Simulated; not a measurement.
# BaF2: the band gap up the ladder of functionals

The task here is to estimate one member of a computed series from the others.

Program: an electronic-structure code. PAW datasets, plane waves. No spin polarisation and no zero-point or thermal motion.

### Starting point

The cell was relaxed beforehand with r2SCAN.

The symmetry is Fm-3m (No. 225, cubic); conventional cell a = 6.194 Å, 19.81 Å³ an atom. Near Ba stand 8 F at 2.68 Å; near F stand 4 Ba at 2.68 Å.

Structure file:

```cif
data_structure
_symmetry_space_group_name_H-M 'Fm-3m'
_symmetry_Int_Tables_number 225
_cell_length_a 6.1943
_cell_length_b 6.1943
_cell_length_c 6.1943
_cell_angle_alpha 90.000
_cell_angle_beta 90.000
_cell_angle_gamma 90.000
_cell_volume 237.67
loop_
_atom_site_label
_atom_site_type_symbol
_atom_site_symmetry_multiplicity
_atom_site_Wyckoff_symbol
_atom_site_fract_x
_atom_site_fract_y
_atom_site_fract_z
_atom_site_occupancy
Ba1 Ba 4 a 0.00000 0.00000 0.00000 1
F1 F 8 c 0.25000 0.75000 0.75000 1
```

The first run:

Contents of input.yaml:

```yaml
crystal:
  lattice:
    - [0.0, 3.0971637705, 3.0971637705]
    - [3.0971637705, 0.0, 3.0971637705]
    - [3.0971637705, 3.0971637705, 0.0]
  atoms:
    - { symbol: Ba, position: [0.0, 0.0, 0.0] }
    - { symbol: F, position: [0.25, 0.25, 0.25] }
    - { symbol: F, position: [0.75, 0.75, 0.75] }
kpoints:
  mp_grid: { grid: [8, 8, 8] }
  band_path:
    path:
      - [[0.0, 0.0, 0.0], [0.5, 0.0, 0.5], [0.625, 0.25, 0.625]]
      - [[0.375, 0.375, 0.75], [0.0, 0.0, 0.0], [0.5, 0.5, 0.5], [0.5, 0.25, 0.75], [0.5, 0.0, 0.5]]
    npoints: 10
hamiltonian:
  xc: pbe
scf:
  occupations: { method: fermi_dirac, width: 0.02 }
  n_extra_bands: 4
output:
  forces: true
  stress: true
  eigenvalues: true
```

Among the steps run: Band structure with PBE; r2SCAN at the same geometry; HSE06; PBE+SOC; G0W0 on PBE; Single point with PBE0.

One table of the session follows, with a row left open; its other results are not shown here.

| level | gap (eV) |
| --- | --- |
| PBE | 6.84 |
| r2SCAN | 7.41 |
| HSE06 | 8.77 |
| PBE+SOC | 6.83 |
| G0W0@PBE (177 empty bands) | ? |
| PBE0 | 9.53 |

Q: Estimate the row for G0W0@PBE (177 empty bands) from the others.

**Answer.** gap (eV): 9.47. In the column «gap (eV)» it lies between HSE06 (8.77) and PBE0 (9.53).

Meshes: PBE 8×8×8, r2SCAN 8×8×8, HSE06 6×6×6, PBE+SOC 8×8×8, PBE0 6×6×6

PBE+SOC gives the least gap, 6.83 eV, and PBE0 the largest, 9.53 eV. PBE reaches 72 % of the G0W0@PBE value, and r2SCAN 78 %. PBE0 lies 0.77 eV above HSE06, which differs from it by screening the long-range exchange. G0W0 here is at a finite number of bands, screening cutoff and k mesh, not at the basis limit.

Caveats from the session: Warnings in the runs' records: stress scf threshold loose, stress exchange threshold loose.

Timing: 6 timed runs behind this (inputs of 3 atoms) took 1.1 to 59 s of wall time each (median 6.4 s), on 2 threads (processor not recorded). For example: PBE band structure, 1.1 s; r2SCAN single point, 1.7 s; HSE06 single point, 47 s; PBE0 single point, 59 s. This isn't a like-for-like benchmark. The program was a development build.
